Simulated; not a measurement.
The calculation used DFT PBE, scalar-relativistic, plane waves, PAW. Cutoff 420 eV, Γ-centred meshes of about 0.25 Å⁻¹ or finer for metals and 0.3 Å⁻¹ for insulators (2π included), Gaussian smearing. No spin polarisation.

These are static total energies at zero pressure.

Two forms of SiN were relaxed alike.

A. Space group Pnnm (No. 58), orthorhombic, a = 4.830 Å, b = 7.274 Å, c = 2.904 Å. Si is surrounded by 3 N at 1.75–1.76 Å and 1 Si at 2.37 Å; N has 3 Si at 1.75–1.76 Å.

B. Space group R3m (No. 160), trigonal, a = 2.900 Å, c = 22.957 Å. Si on its first site has 3 N at 1.76 Å and 1 Si at 2.43 Å; Si on its second site is surrounded by 3 N at 1.76 Å and 1 Si at 2.43 Å; N on its first site has 3 Si at 1.76 Å; around N on its second site lie 3 Si at 1.76 Å.

Question: Which is lower in energy, and by how much?

Answer: A is lower, by 145 meV/atom. A has space group Pnnm (No. 58), 12.8 Å³/atom and a gap of 1.61 eV on its mesh; B has space group R3m (No. 160), 13.9 Å³/atom and a gap of 1.63 eV. A and B both hold Si–Si pairs. Both come from trial cells of a structure search.

No dispersion correction is applied, so the spacing and binding between layers, chains or molecules are poorly described (R3m), and this can change margins and order among such cells. Kohn–Sham gaps at this level usually fall short of measured ones. With atoms moved at random, A came back. B had no clear such test and can be a saddle point.

Wall times, where recorded: PBE cell relaxation (2 runs, 4 to 8 atoms), 2.2 to 3.3 min each on one thread; PBE phonon run, 23 min on 3 threads. They ran on AMD EPYC (Zen 3). Launch command of the longest: `dft run input.yaml --threads 3 --pin off --max-ram 7680MiB --backend cpu --events-out ev --progress --plain --runs-dir out`. This isn't a like-for-like benchmark. The hosts were shared, and the program was a development build.
